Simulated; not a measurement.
**GeI2: frozen-core PAW against all-electron methods**

```xyz
3
Lattice="0.0000 3.7793 3.7793 3.7793 0.0000 3.7793 3.7793 3.7793 0.0000" Properties=species:S:1:pos:R:3 pbc="T T T"
Ge    0.0000    0.0000    0.0000
I     1.8897    1.8897    1.8897
I     5.6690    5.6690    5.6690
```

Atom numbers follow the list: Ge1, I2, I3.

The cell was built from the fluorite type and relaxed in the same program, and has space group Fm-3m; it needn't be a known or the stable phase.

No spin–orbit coupling, which matters for the heavy atoms here.

Levels of theory: DFT, PBE, PAW with the program's default frozen-core files, scalar-relativistic; DFT, PBE, all-electron PAW with datasets made for the crystal, scalar-relativistic; DFT, PBE, all-electron LAPW, scalar-relativistic.

For PAW: a Γ-centred 12×12×12 k mesh, Fermi–Dirac smearing of 0.05 eV, cutoff 420 eV, no spin polarisation. The crystal-made all-electron datasets (AE datasets) take a cutoff of 140 eV at this cell. LAPW targets a basis error of 1 meV/atom. The runs share mesh, smearing and spin set-up. Plane-wave (PAW) pressures include the program's estimate of the Pulay term.

Stress and pressure are positive in compression.

Levels count from the top of the valence band.

```json
{"quantity": "pressure (GPa)", "PAW": "-0.04", "AE datasets": "-0.03", "LAPW": "-0.03"}
{"quantity": "band gap (eV)", "PAW": "0.792", "AE datasets": "0.792", "LAPW": "0.792"}
{"quantity": "highest filled level at Γ (eV)", "PAW": "-1.695", "AE datasets": "-1.695", "LAPW": "-1.695"}
{"quantity": "lowest empty level at Γ (eV)", "PAW": "1.225", "AE datasets": "1.225", "LAPW": "1.225"}
{"quantity": "highest filled level at K (eV)", "PAW": "-0.150", "AE datasets": "-0.150", "LAPW": "-0.150"}
{"quantity": "lowest empty level at K (eV)", "PAW": "2.223", "AE datasets": "2.223", "LAPW": "2.223"}
{"quantity": "highest filled level at X (eV)", "PAW": "0.000", "AE datasets": "0.000", "LAPW": "0.000"}
{"quantity": "lowest empty level at X (eV)", "PAW": "1.081", "AE datasets": "1.081", "LAPW": "1.081"}
```

PAW's pressure differs from the LAPW value by about 0.01 GPa or less.

Time and hardware: 3 timed runs behind this (inputs of 3 atoms) took 18 to 46 s of wall time each, on one thread (processor not recorded). The program was a development build.
